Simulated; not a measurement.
Level of theory: DFT PBE, scalar-relativistic, plane waves, PAW. Settings: cutoff 420 eV, Γ-centred meshes spaced at most about 0.3 Å⁻¹, and about 0.25 Å⁻¹ or finer for metals (2π included), Gaussian smearing. No spin polarisation.

Each guess is relaxed in cell and atoms at zero pressure, on a coarse mesh first where it starts far from rest and then on a converged one. The steps can't lower the symmetry of the start, but it can rise. Energies are static (0 K, no zero-point motion).

Two unrelaxed guesses for CdSn2O3:

A.

```cif
data_structure
_symmetry_space_group_name_H-M 'Cmmm'
_symmetry_Int_Tables_number 65
_cell_length_a 6.5187
_cell_length_b 7.5999
_cell_length_c 4.3049
_cell_angle_alpha 90.000
_cell_angle_beta 90.000
_cell_angle_gamma 90.000
_cell_volume 213.27
loop_
_atom_site_label
_atom_site_type_symbol
_atom_site_symmetry_multiplicity
_atom_site_Wyckoff_symbol
_atom_site_fract_x
_atom_site_fract_y
_atom_site_fract_z
_atom_site_occupancy
Cd1 Cd 2 d 0.00000 0.00000 0.50000 1
Sn1 Sn 4 e 0.25000 0.25000 0.00000 1
O1 O 4 g 0.21049 0.00000 0.00000 1
O2 O 2 c 0.50000 0.00000 0.50000 1
```

B.

```cif
data_structure
_symmetry_space_group_name_H-M 'P6/mmm'
_symmetry_Int_Tables_number 191
_cell_length_a 5.6767
_cell_length_b 5.6767
_cell_length_c 3.4108
_cell_angle_alpha 90.000
_cell_angle_beta 90.000
_cell_angle_gamma 120.000
_cell_volume 95.19
loop_
_atom_site_label
_atom_site_type_symbol
_atom_site_symmetry_multiplicity
_atom_site_Wyckoff_symbol
_atom_site_fract_x
_atom_site_fract_y
_atom_site_fract_z
_atom_site_occupancy
Cd1 Cd 1 a 0.00000 0.00000 0.00000 1
Sn1 Sn 2 c 0.33333 0.66667 0.00000 1
O1 O 3 g 0.50000 0.00000 0.50000 1
```

**Question.** Do they relax into the same structure? If not, which is lower?

**Answer.** No. B ends lower, by 0.48 eV/atom. A: Cmmm at 17.8 Å³/atom → Cmmm at 20.9 Å³/atom; B: P6/mmm at 15.9 Å³/atom → P6/mmm at 16.4 Å³/atom. Counting O atoms around Cd and Sn (those within 1.25 times the shortest such distance or 1.15 times the sum of covalent radii, 1.27 where that leaves under three; the shortest distance is added where it exceeds 1.18 times the sum of covalent radii), the end of A has Cd 4, Sn 2 and the end of B has Cd 12 from 3.4 Å, Sn 6. End of A. Conventional cell: a = 7.740 Å, b = 9.920 Å, c = 3.262 Å. Cd is surrounded by 4 O at 2.19 Å, 2 Cd at 3.26 Å, 8 Sn at 3.54 Å and 2 O at 3.87 Å; Sn has 2 O at 2.19 Å, 2 Sn at 3.26 Å, 4 Cd at 3.54 Å and 4 O at 3.54 Å; around O on a site of symmetry m2m lie 2 Sn at 2.19 Å, 2 Cd at 2.19 Å, 1 O at 2.92 Å, 2 O at 3.26 Å and 2 O at 3.86 Å; 1 more site not described. End of B. Conventional cell: a = 6.101 Å, c = 3.061 Å. Cd is surrounded by 2 Cd at 3.06 Å and 12 O at 3.41 Å; Sn is surrounded by 6 O at 2.33 Å; O is surrounded by 4 Sn at 2.33 Å, 6 O at 3.05–3.06 Å and 4 Cd at 3.41 Å.

Ends held by symmetry can be saddle points. Neither end is the lowest form computed: that has space group P3m1 (No. 156) and lies 220 meV/atom below the better end. O stands nearly free of neighbours here, and without spin polarisation the energy of such atoms comes out too high. Some structure types and database cells were kept out of the candidates from the start, so a known form may be missing.
